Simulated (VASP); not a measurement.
Al2GaN3:

```
Al Ga N
1.0
     2.39957   -3.98193    0.00000
     2.39957    3.98193    0.00000
     0.00000    0.00000    3.83687
Al Ga N
2 1 3
Direct
  0.00000 0.50000 0.50000
  0.50000 0.00000 0.50000
  0.50000 0.50000 0.00000
  0.16659 0.83341 0.00000
  0.83341 0.16659 0.00000
  0.00000 0.00000 0.50000
```

The cell was built by a generator and needn't be a form met in nature.

| Quantity | Value |
| --- | --- |
| Program | VASP 6.6.1 |
| Task | relaxation of cell and atoms |
| Functional | PBE |
| Potentials or basis | VASP PAW PBE potentials, release 64 (Al, Ga_d, N) |
| Cutoff | 520 eV |
| k mesh | 4 × 4 × 4 |
| Occupations | gaussian, width 0.15 eV |
| Spin | no spin polarisation |

At the start: pressure -11.2 GPa; volume 12.22 Å³/atom.

Q: Where does the relaxation end?

A: Over 12 steps the energy falls by 1255.7 meV/atom and the volume is 10.91 Å³/atom (-10.8 %); space group Cmmm (No. 65, to 0.05 Å).

The path:
```tsv
step	energy change (eV)	largest force (eV/Å)	pressure (GPa)	volume (Å³)
1	0.0000	1.1532	-11.17	73.32
2	-1.6239	1.9039	-0.69	64.31
3	-1.9177	2.5687	9.86	60.22
4	-3.1543	2.4483	5.94	61.68
5	-3.7306	2.0492	3.92	62.53
6	-5.3355	2.2458	-3.50	65.59
7	-5.5477	3.9292	-9.15	73.45
8	-6.6413	0.0978	-9.00	69.46
9	-7.4888	0.4964	1.45	65.15
10	-7.5134	0.4310	-0.50	65.80
11	-7.5131	0.4145	-1.17	65.88
12	-7.5344	0.0514	-0.23	65.43
```

Final structure:
```
Al Ga N
1.0
     2.54371   -4.57888    0.00000
     2.54371    4.57888    0.00000
     0.00000    0.00000    2.80885
Al Ga N
2 1 3
Cartesian
  1.2719 2.2894 1.4044
  1.2719 -2.2894 1.4044
  2.5437 0.0000 0.0000
  2.5437 1.8773 0.0000
  2.5437 -1.8773 0.0000
  0.0000 0.0000 1.4044
```

Caveat: the k mesh is coarse (spacing up to 0.41 Å⁻¹), so the values aren't converged.

Timing: the PBE cell relaxation behind this (6 atoms in its input) took 2 min on 2 MPI ranks of Intel Xeon Platinum 8259CL (Skylake/Cascade Lake). Command: `mpirun -np 2 vasp_std > vasp.out`. The host was shared with other jobs, which can slow a run.
